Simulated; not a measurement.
The calculation used DFT PBE, scalar-relativistic, plane waves, PAW. Settings: cutoff 420 eV, Γ-centred meshes spaced at most about 0.3 Å⁻¹, and about 0.25 Å⁻¹ or finer for metals (2π included), Gaussian smearing. No spin polarisation.

Temperature and zero-point effects are left out.

Two forms of Mo2H3 were relaxed alike.

1.

```yaml
crystal:
  lattice:
    - [2.21806, -2.02262, 0.00000]
    - [2.21806, 2.02262, 0.00000]
    - [-0.53085, 0.00000, 4.36315]
  atoms:
    - { symbol: H, position: [0.80079, 0.80079, 0.80670] }
    - { symbol: H, position: [0.19921, 0.19921, 0.19330] }
    - { symbol: H, position: [0.50000, 0.50000, 0.50000] }
    - { symbol: Mo, position: [0.22335, 0.22335, 0.77407] }
    - { symbol: Mo, position: [0.77665, 0.77665, 0.22593] }
```

2.

```yaml
crystal:
  lattice:
    - [3.02510, 0.00000, 0.00000]
    - [-1.51255, 2.61981, 0.00000]
    - [0.00000, 0.00000, 4.91700]
  atoms:
    - { symbol: H, position: [0.66667, 0.33333, 0.38114] }
    - { symbol: H, position: [0.33333, 0.66667, 0.61886] }
    - { symbol: H, position: [0.00000, 0.00000, 0.00000] }
    - { symbol: Mo, position: [0.66667, 0.33333, 0.77471] }
    - { symbol: Mo, position: [0.33333, 0.66667, 0.22529] }
```

Problem. Which is lower in energy, and by how much?

Solution. Cell 2 is lower, by 212 meV/atom. Cell 1 has space group C2/m (No. 12), 7.8 Å³/atom and no gap on its mesh; cell 2 has the La2O3 (A sesquioxide) type, space group P-3m1 (No. 164), 7.8 Å³/atom and no gap. Counting H atoms around Mo (those within 1.25 times the shortest such distance or 1.15 times the sum of covalent radii), cell 1 has Mo 5 and cell 2 has Mo 7. Both come from invented guesses. Shaken at random and relaxed again, cell 2 came back. Checks on cell 2: no imaginary mode on a 3×3×2 q mesh.

With hydrogen, zero-point motion can shift such differences by 10 meV/atom or more. Cells without such a test can be saddle points.
